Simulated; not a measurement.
## C, bcc: geometry optimisation

The calculation used DFT, revPBE, plane waves (420 eV) with PAW, scalar-relativistic. The PAW files were generated under PBE, with cores re-solved for the functional.

k-point mesh 18×18×18, Fermi-Dirac smearing 0.1 eV, no spin polarisation. Cell and atoms relax.

Starting structure:

```cif
data_structure
_symmetry_space_group_name_H-M 'P 1'
_symmetry_Int_Tables_number 1
_cell_length_a 2.0484
_cell_length_b 2.0484
_cell_length_c 2.0484
_cell_angle_alpha 109.471
_cell_angle_beta 109.471
_cell_angle_gamma 109.471
_cell_volume 6.62
loop_
_atom_site_label
_atom_site_type_symbol
_atom_site_fract_x
_atom_site_fract_y
_atom_site_fract_z
_atom_site_occupancy
C1 C 0.00000 0.00000 0.00000 1
```

What cell does the relaxation end in?

Im-3m with a = 2.386 Å; 6.79 Å³ per atom against 6.62 at the start (2.7 %).

How much energy does the relaxation gain?

2.7 meV per atom.

The revPBE relaxation behind this took 2.7 s of wall time on 2 threads (processor not recorded). The program was a development build.
